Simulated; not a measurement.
# Two-dimensional CdTe (FeSe-type layer)

A guessed layer is relaxed in its plane on PAW files, symmetry kept. The start:

```
CELL_PARAMETERS angstrom
4.45560 0.00000 0.00000
0.00000 4.45560 0.00000
0.00000 0.00000 22.00000
ATOMIC_POSITIONS crystal
Cd 0.00000 0.00000 0.50000
Cd 0.50000 0.50000 0.50000
Te 0.00000 0.50000 0.57691
Te 0.50000 0.00000 0.42309
```

All numbers are r²SCAN results (scalar-relativistic) from the program, with a Γ-centred 8×8×1 k mesh, Fermi–Dirac smearing of 0.05 eV, no spin polarisation. Methods: LAPW: all electrons, basis error target 1 meV/atom; PAW: frozen-core files, cutoff 500 eV.

The relaxation takes a 8×8×1 mesh and no images along the normal. Single points take 16 Å of vacuum and a dipole correction. Whether the layer is stable against distortions or other structures wasn't tested.

Spin–orbit coupling is left out, which matters for the heavy atoms. The PAW files were made under PBE.

**Question.** What geometry does it relax to?

**Answer.** a = 4.640 Å, 3.495 Å between the outer atoms, shortest distance 2.904 Å. The cell:
```
CELL_PARAMETERS angstrom
4.64010 0.00000 0.00000
0.00000 4.64010 0.00000
0.00000 0.00000 19.49480
ATOMIC_POSITIONS crystal
Cd 0.00000 0.00000 0.50000
Cd 0.50000 0.50000 0.50000
Te 0.00000 0.50000 0.58963
Te 0.50000 0.00000 0.41037
```

**Question.** What are its gap and its levels against the vacuum?

**Answer.** LAPW: gap 1.66 eV, valence top 5.75 eV below the vacuum level. PAW: gap 1.66 eV, valence top 5.75 eV below the vacuum level.

**Question.** How does its energy compare with the elements (Cd hcp, Te trigonal Te)?

**Answer.** It lies at -0.405 eV/atom by LAPW and -0.405 eV/atom by PAW. The functional lacks long-range dispersion, which matters for the layered or molecular reference states.

**Question.** A field of 0.1 V/Å is applied along the normal, atoms held. What follows?

**Answer.** LAPW finds an induced dipole of 0.0652 e·Å a cell (PAW 0.0653), that is 5.48 Å for 4πα over the area, against 3.49 Å between the outer atoms; the gap is 1.66 eV (PAW 1.66 eV).

**Question.** What changes if relativity is switched off, at the same positions?

**Answer.** LAPW then gives: gap 2.40 eV, valence top 5.98 eV below the vacuum level.

Run times: 6 timed runs behind this (inputs of 4 atoms) needed 57 s to 2.7 min of wall time each (median 2 min), on 2 threads of Arm Neoverse V2. Launch command: `dft run input.yaml --threads 2 --pin off --max-ram 5120MiB --backend cpu --events-out ev --progress --plain --runs-dir out`. The hosts were shared with other jobs. The program was a development build.
